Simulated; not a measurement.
Level of theory: DFT PBE, scalar-relativistic, plane waves, PAW. Settings: cutoff 420 eV, Γ-centred meshes spaced at most about 0.3 Å⁻¹, and about 0.25 Å⁻¹ or finer for metals (2π included), Gaussian smearing. No spin polarisation in the final relaxations.

All energies are static (0 K, no zero-point motion).

Two relaxed structures of ZnH4O3:

1.

```xyz
8
Lattice="4.0196 0.0000 0.0000 0.0000 4.0196 0.0000 0.0000 0.0000 4.0196" Properties=species:S:1:pos:R:3 pbc="T T T"
Zn    0.0000    0.0000    0.0000
H     0.9734    0.9734    0.9734
H     0.9734    3.0462    3.0462
H     3.0462    3.0462    0.9734
H     3.0462    0.9734    3.0462
O     2.0098    0.0000    0.0000
O     0.0000    2.0098    0.0000
O     0.0000    0.0000    2.0098
```

2.

```xyz
8
Lattice="3.5798 0.0000 0.0000 0.0000 3.5798 0.0000 0.0000 0.0000 3.5798" Properties=species:S:1:pos:R:3 pbc="T T T"
Zn    0.0000    0.0000    0.0000
H     1.1531    1.1531    1.1531
H     1.1531    2.4268    2.4268
H     2.4268    1.1531    2.4268
H     2.4268    2.4268    1.1531
O     1.7899    1.7899    0.0000
O     1.7899    0.0000    1.7899
O     0.0000    1.7899    1.7899
```

**Question.** Which is lower in energy, and by how much?

**Answer.** Cell 2 is lower, by 0.34 eV/atom. Cell 1 has space group P-43m (No. 215), 8.1 Å³/atom and no gap on its mesh; cell 2 has space group P-43m (No. 215), 5.7 Å³/atom and no gap. Counting H or O atoms around Zn (for each partner element, those within 1.25 times its shortest distance or 1.15 times the sum of covalent radii, where it is the nearest in units of that sum or under 1.3), cell 1 has Zn 10 and cell 2 has Zn 4. The denser one is the lower, and pressure would at first widen the difference. In cell 1, around Zn lie 4 H at 1.69 Å and 6 O at 2.01 Å; H has 1 Zn at 1.69 Å and 3 O at 1.72 Å; around O lie 4 H at 1.72 Å and 2 Zn at 2.01 Å. In cell 2, Zn is surrounded by 4 H at 2.00 Å; H is surrounded by 3 O at 1.46 Å, 3 H at 1.80 Å and 1 Zn at 2.00 Å; around O lie 4 H at 1.46 Å. Both come from invented guesses.

With hydrogen, zero-point motion can shift such differences by 10 meV/atom or more. A magnetic state wasn't ruled out in cells without spin, among them P-43m at 5.7 Å³/atom. Cells relaxed within their symmetry can be saddle points.

Run times: of two of the runs behind this (PBE cell relaxation; inputs of 8 atoms), the shorter needed 40 s of wall time and the longer 44 s, on one thread of Arm Neoverse N1. Launch command: `dft run input.yaml --threads 1 --pin off --max-ram 2048MiB --backend cpu --events-out ev --progress --plain --runs-dir out`. The hosts were shared, so the times are rough. The program was a development build.
